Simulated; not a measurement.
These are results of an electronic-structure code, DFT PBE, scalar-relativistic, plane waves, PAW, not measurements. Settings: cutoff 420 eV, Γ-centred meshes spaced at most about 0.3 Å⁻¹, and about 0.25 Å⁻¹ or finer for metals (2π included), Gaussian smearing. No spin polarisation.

Temperature and zero-point effects are left out.

Two relaxed structures of Be3Te:

A.

```
Be Te
1.0
     3.90673    0.00000    0.00000
    -1.95336    3.38333    0.00000
     0.00000    0.00000   13.84211
Be Te
9 3
Direct
  0.00000 0.00000 0.00586
  0.32427 0.32372 0.86315
  0.67628 0.00055 0.86315
  0.99945 0.67573 0.86315
  0.33602 0.99863 0.73408
  0.66261 0.66398 0.73408
  0.00137 0.33738 0.73408
  0.66667 0.33333 0.49165
  0.33333 0.66667 0.25381
  0.00000 0.00000 0.55604
  0.33333 0.66667 0.07703
  0.66667 0.33333 0.31591
```

B.

```
Be Te
1.0
     4.10782    0.00000    0.00000
    -2.05391    3.55747    0.00000
     0.00000    0.00000    7.96730
Be Te
6 2
Direct
  0.50000 0.00000 0.00000
  0.00000 0.50000 0.00000
  0.50000 0.50000 0.00000
  0.00000 0.00000 0.50000
  0.00000 0.00000 0.87816
  0.00000 0.00000 0.12184
  0.33333 0.66667 0.32230
  0.66667 0.33333 0.67770
```

Task: Which would you expect to be lower, and how large is the difference?

Result: A is lower, by 242 meV/atom. A has space group P3 (No. 143), 15.2 Å³/atom and no gap on its mesh; B has space group P-3m1 (No. 164), 14.6 Å³/atom and no gap. Counting Be atoms around Te (those within 1.25 times the shortest such distance or 1.15 times the sum of covalent radii, 1.27 where that leaves under three; a plus sign parts nearer from farther groups; the shortest distance is added where it exceeds 1.18 times the sum of covalent radii; a slash parts the counts of unlike sites), A has Te 4/3+3 and B has Te 9 from 2.8 Å. The lower one is the more open, so pressure narrows the difference. Both come from invented guesses.

Spin–orbit coupling, which can matter for Te, is left out. Cells relaxed within their symmetry can be saddle points.
